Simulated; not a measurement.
An input:

```yaml
crystal:
  lattice:
    - [0.0, 3.4380391402, 3.4380391402]
    - [3.4380391402, 0.0, 3.4380391402]
    - [3.4380391402, 3.4380391402, 0.0]
  atoms:
    - { symbol: Mg, position: [0.125, 0.125, 0.125] }
    - { symbol: Mg, position: [0.875, 0.875, 0.875] }
hamiltonian:
  xc: rpbe
  pseudopotentials:
    kind: paw
    paw:
      Mg: "pseudopotentials/Mg.paw"
basis:
  ecutwfc: 420
  fft_grid_basis: typed
kpoints:
  mp_grid: { grid: [9, 9, 9], shift: [0, 0, 0] }
magnetization:
  spin_polarized: false
scf:
  occupations: { method: fermi_dirac, width: 0.1 }
  lower_state_search: "off"
output:
  stress: true
```

and its output:

```
Engine: dft, aarch64-unknown-linux-gnu
Pseudopotentials: kind: paw
Pseudopotential: Mg, paw, valence charge 10, recommended cutoff 420 eV (normal) 
Functional definition: RPBE
  parameter kappa = 0.804
  parameter beta = 0.06672455060314922
  exchange = rpbe_x(kappa = kappa, mu = beta*pi^2/3)
  correlation = pbe_c(beta = beta)
Crystal: 2 atoms, lattice volume = 81.276 Å³
Basis set: ecut = 420 eV, 1639 PW (Γ)
Bands: 14, of which v1, the nominal top of the filled ones, is band 10 counted from 1 (9 counted from 0)
Symmetry: 48 space group operations
Space group: Fd-3m (ITA 227), of the structure as read, at distance tolerance 4.3e-5 Å
k-points: 35 of 729
Non-local potential: Mg, projectors of the file, l = 0: 3, l = 1: 2, l = 2: 1
PAW form: soft (Blöchl's): semilocal exchange-correlation on the pseudo side does not see the compensation charge
PAW frozen core: Mg, regenerated for the run's functional, and the local potential with it (the file was generated under x = pbe(κ = 0.804, μ = 0.2195149727645171), c = pbe(β = 0.06672455060314922))
PAW one-centre angular grid: Mg, 110 points (default); XC on 64 Gauss nodes
Initial density: superposition of atomic densities (neutral atoms: chi_scale 0, normalization atom), corrected by the library's trained network
Initial wavefunctions: pseudopotential atomic-orbital guess
Functional: x = rpbe, c = pbe(β = 0.06672455060314922)
SCF iter   1: F=—  HF=-3851.751940 eV  |F-HF|=—  |Δ(HF+E_count)|=         —  Δρ=2.13e-3  dr2=3.43e-3  ethr=1.77e-3  ⟨swp⟩=5.6  Hψ=2650  notcnv=0
SCF iter   2: F=—  HF=-3851.751131 eV  |F-HF|=—  |Δ(HF+E_count)|=   8.09e-4  Δρ=1.04e-3  dr2=1.61e-3  ethr=1.72e-5  ⟨swp⟩=2.3  Hψ=1124  notcnv=0
SCF iter   3: F=—  HF=-3851.751330 eV  |F-HF|=—  |Δ(HF+E_count)|=   2.00e-4  Δρ=4.66e-4  dr2=5.31e-4  ethr=8.06e-6  ⟨swp⟩=1.9  Hψ=530  notcnv=0
SCF iter   4: F=—  HF=-3851.751218 eV  |F-HF|=—  |Δ(HF+E_count)|=   1.12e-4  Δρ=1.30e-4  dr2=1.40e-5  ethr=2.66e-6  ⟨swp⟩=2.0  Hψ=556  notcnv=0
SCF iter   5: F=—  HF=-3851.751281 eV  |F-HF|=—  |Δ(HF+E_count)|=   6.31e-5  Δρ=3.77e-5  dr2=2.49e-6  ethr=7.02e-8  ⟨swp⟩=2.0  Hψ=574  notcnv=0
SCF iter   6: F=-3851.751287 eV  HF=-3851.751287 eV  |F-HF|=1.59e-7  |Δ(HF+E_count)|=   5.85e-6  Δρ=7.35e-6  dr2=5.09e-8  ethr=5.00e-10  ⟨swp⟩=3.3  Hψ=1636  notcnv=0
SCF 1 converged in 6 iterations: F = -3851.751287 eV  dr2 = 5.09e-8
SCF converged after 6 iterations
Free energy (F): -3851.751287 eV
Harris-Foulkes:  -3851.751287 eV  (|F-HF|=1.59e-7)
Internal energy: -3851.710499 eV  (E = F + TS)
E sigma→0 (E₀):  -3851.730893 eV
Entropy (-TS):   -0.040788 eV (-20.394 meV/atom)
Fermi energy:    1.869728 eV
--- Per-component energies (eV) ---
  E_band       = -794.772637
  E_kinetic    = 146.356303
  E_local      = -3827.182362  (includes V_loc(G=0)·N_el)
  E_nonlocal   = 192.716810
  E_hartree    = 1409.876086
  E_xc         = -54.303003
  E_vxc        = -69.637383  (∫ρ·V_xc dr)
  E_paw        = -591.038612  (= ΣΔE_a)
  E_vpaw       = -56.770717  (= ΣTr[D̂ρ^β])
  E_aug_tail   = -0.000008  (compensation charges beyond the density's cutoff)
  E_ewald      = -1128.084628
  E_core_change = -0.051084  (= ΣΔE_core)
  E_smearing   = -0.040788  (= −TS)
  E_closure    = 0.000000  (closes the sum)
  Σ components = -3851.751287   (vs F -3851.751287, Δ=0.00e0)
--- Stress (GPa, compression-positive) ---
        0.437407      -0.000000      -0.000000
        0.000000       0.437407       0.000000
       -0.000000      -0.000000       0.437407
  P = ⅓ Tr σ = 0.4374 GPa (4.374 kbar)
```

The RPBE equation of state behind this (2 atoms in its input) took 1 s of wall time on 2 threads (processor not recorded). The program was a development build.
